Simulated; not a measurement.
Relaxing iridium (bcc)

Level of theory: DFT, revPBE, plane waves (420 eV) with PAW, scalar-relativistic. The PAW files were generated under PBE, with cores re-solved for the functional.

k-point mesh 14×14×14, Fermi-Dirac smearing 0.1 eV, no spin polarisation. Cell and atoms relax.

Starting structure:

```yaml
crystal:
  lattice:
    - [-1.52367, 1.52367, 1.52367]
    - [1.52367, -1.52367, 1.52367]
    - [1.52367, 1.52367, -1.52367]
  atoms:
    - { symbol: Ir, position: [0.00000, 0.00000, 0.00000] }
```

The pressure at the start is 25.4 GPa. By how much does the volume change?

From 14.15 to 15.20 Å³ per atom, 7.5 %. The final cell has a = 3.121 Å.

How much energy does the relaxation gain?

77.8 meV per atom.

Timing: the revPBE relaxation behind this needed 4.3 s of wall time on 2 threads (processor not recorded). The program was a development build.
